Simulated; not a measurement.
# ZrSe2: the cell at several levels of theory

How does the equilibrium cell of ZrSe2 (1T monolayer) depend on the functional? It is relaxed with PBE, r2SCAN, PBEsol, LDA and HSE06. This is a trial cell built on a prototype, not taken from a measured structure, and it needn't be the compound's ground state.

Code: an electronic-structure code. PAW datasets, plane waves, zero pressure. The structure was generated, not taken from experiment, and needn't be the ground state; spin polarisation is off.

## 1. The structure to begin with

The sheet's in-plane cell has a = 4.315 Å, b = 4.315 Å (γ = 120.0°), and its outermost atoms lie 3.51 Å apart along the normal. Around Zr lie 6 Se at 3.05 Å; around Se lie 3 Zr at 3.05 Å.

The structure in full:

```cif
data_structure
_symmetry_space_group_name_H-M 'P 1'
_symmetry_Int_Tables_number 1
_cell_length_a 4.3154
_cell_length_b 4.3154
_cell_length_c 18.0000
_cell_angle_alpha 90.000
_cell_angle_beta 90.000
_cell_angle_gamma 120.000
_cell_volume 290.30
loop_
_atom_site_label
_atom_site_type_symbol
_atom_site_fract_x
_atom_site_fract_y
_atom_site_fract_z
_atom_site_occupancy
Zr1 Zr 0.00000 0.00000 0.50000 1
Se1 Se 0.33333 0.66667 0.59742 1
Se2 Se 0.66667 0.33333 0.40258 1
```
Two periodic directions, a and b.

## 2. PBE: cell and atoms

File input.yaml:

```yaml
crystal:
  lattice:
    - [4.31539988, 0.0, 0.0]
    - [-2.15769994, 3.7372459236, 0.0]
    - [0.0, 0.0, 18.0]
  atoms:
    - { symbol: Zr, position: [0.0, 0.0, 0.5] }
    - { symbol: Se, position: [0.3333333333, 0.6666666667, 0.5974172821] }
    - { symbol: Se, position: [0.6666666667, 0.3333333333, 0.4025827179] }
  periodic: [true, true, false]
kpoints:
  mp_grid: { grid: [6, 6, 1] }
hamiltonian:
  xc: pbe
scf:
  occupations: { method: fermi_dirac, width: 0.02 }
relax:
  f_tol: 0.005
  cell: {}
```

After this run come: Relaxing with r2SCAN; Relaxation with PBEsol; Relaxation with LDA; Relaxing with HSE06.

**Question.** What will these runs give? Wanted: for each run, a; area; SCF geometries.

**Answer**, as computed:

| level | a (Å) | area (Å²/atom) | SCF geometries |
| --- | --- | --- | --- |
| PBE | 3.807 | 4.184 | 9 |
| r2SCAN | 3.811 | 4.193 | 4 |
| PBEsol | 3.739 | 4.035 | 6 |
| LDA | 3.709 | 3.971 | 6 |
| HSE06 | 3.797 | 4.162 | 5 |

In words: The first relaxation changed the area by -22.2 % from the start. The area runs from LDA (least) to r2SCAN (most), a spread of 5.6 %, or 2.8 % in length if all axes shared it alike. LDA's area lies 5.1 % below PBE's. The meshes differ: PBE 6×6×1, r2SCAN 12×12×1, PBEsol 12×12×1, LDA 12×12×1, HSE06 6×6×1.

Wall-clock times with 3 atoms in the input: r2SCAN relaxation, 13 s; PBEsol relaxation, 27 s; LDA relaxation, 28 s; PBE relaxation, 42 s; HSE06 relaxation, 2.3 min. They ran on one NVIDIA H100 GPU, with 2 threads of AMD EPYC 7R13 (Zen 3). Each time covers all that its run computed. The hosts were shared with other jobs. The program was a development build.
